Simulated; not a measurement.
## Structure relaxation of AsRu₃

These are results of an electronic-structure code, DFT PBE, scalar-relativistic, plane waves, PAW, not measurements. Cutoff 420 eV, Γ-centred k mesh, Gaussian smearing, no spin polarisation in the final step.

The start puts AsRu₃ on the A15 structure type (Pm-3n, No. 223), with As in place of Si, Ru in place of Cr, at a guessed volume.

```yaml
crystal:
  lattice:
    - [4.98325, 0.00000, 0.00000]
    - [0.00000, 4.98325, 0.00000]
    - [0.00000, 0.00000, 4.98325]
  atoms:
    - { symbol: As, position: [0.00000, 0.00000, 0.00000] }
    - { symbol: As, position: [0.50000, 0.50000, 0.50000] }
    - { symbol: Ru, position: [0.00000, 0.50000, 0.25000] }
    - { symbol: Ru, position: [0.00000, 0.50000, 0.75000] }
    - { symbol: Ru, position: [0.25000, 0.00000, 0.50000] }
    - { symbol: Ru, position: [0.75000, 0.00000, 0.50000] }
    - { symbol: Ru, position: [0.50000, 0.75000, 0.00000] }
    - { symbol: Ru, position: [0.50000, 0.25000, 0.00000] }
```

Cell and atoms relax at zero pressure; the relaxation can't lower the symmetry of the start. After a coarse first stage the cell is made exact in the group found at 0.06 Å.

Formation energies are uncorrected and refer to the elements' standard structures at the same level.

Task: Describe the relaxed structure.

Result: It keeps Pm-3n (No. 223). The result has the A15 structure. Conventional cell: a = 4.880 Å. Around As lie 12 Ru at 2.73 Å; Ru is coordinated by 2 Ru at 2.44 Å, 4 As at 2.73 Å and 8 Ru at 2.99 Å.

```cif
data_structure
_symmetry_space_group_name_H-M 'Pm-3n'
_symmetry_Int_Tables_number 223
_cell_length_a 4.8802
_cell_length_b 4.8802
_cell_length_c 4.8802
_cell_angle_alpha 90.000
_cell_angle_beta 90.000
_cell_angle_gamma 90.000
_cell_volume 116.23
loop_
_atom_site_label
_atom_site_type_symbol
_atom_site_symmetry_multiplicity
_atom_site_Wyckoff_symbol
_atom_site_fract_x
_atom_site_fract_y
_atom_site_fract_z
_atom_site_occupancy
As1 As 2 a 0.00000 0.00000 0.00000 1
Ru1 Ru 6 c 0.00000 0.50000 0.25000 1
```

Task: What are its volume, energy, density and gap?

Result: The volume per atom is 14.53 Å³, the density is 10.80 g/cm³ and the energy over the elements is 0.55 eV/atom. The gap on the 8×8×8 mesh is 0 eV (a metal).

The final run used a 8×8×8 mesh on its 8-atom cell and 0.10 eV smearing. The k mesh leaves about 4 meV/atom of noise in metals. Symmetry constrained the relaxation, so the result can be a saddle point.

Timing: 5 timed runs behind this (inputs of 2 to 8 atoms) needed 4.5 to 62 s of wall time each (median 16 s), on 1 to 4 threads (processor not recorded). Among them: PBE single point, 4.5 s on one thread; PBE cell relaxation (2 runs), 25 to 62 s each on one thread. This isn't a like-for-like benchmark. The program was a development build.
